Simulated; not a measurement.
The cell below belongs to a search over invented structures; it isn't taken from experiment.

Input and command of a plane-wave DFT calculation:

```yaml
crystal:
  lattice:
    - [-2.44027697, 2.44027697, 2.03155937]
    - [2.44027697, -2.44027697, 2.03155937]
    - [2.44027697, 2.44027697, -2.03155937]
  atoms:
    - { symbol: Yb, position: [0.57973402, 0.57973402, 0.0] }
    - { symbol: Rh, position: [0.89253646, 0.39253646, 0.5] }
    - { symbol: Rh, position: [0.39253646, 0.89253646, 0.5] }
basis:
  ecutwfc: 420
kpoints:
  mp_grid: { grid: [6, 6, 6] }
hamiltonian:
  xc: pbe
scf:
  occupations: { method: gaussian, width: 0.2 }
  lower_state_search: "off"
output:
  forces: true
  stress: true
  eigenvalues: true
relax:
  adjacent_minimum: "off"
  f_tol: 0.08
  max_steps: 16
  cell: { stress_tol: 0.8 }
```

```bash
dft run input.yaml --threads 1 --pin off --max-ram 2560MiB --backend cpu --events-out ev --progress --plain --runs-dir out
```

Processor: Intel(R) Xeon(R) Processor @ 2.70GHz, 1 thread, on a host shared with other jobs.

Question: How long does it run, and how much memory does it take?

Answer: About 2.1 min, peak memory 0.44 GiB. It solves 35 bands at 30 k points (after reduction by symmetry) with about 1197 plane waves (on the last cell), in 187 SCF iterations over 14 ionic steps.
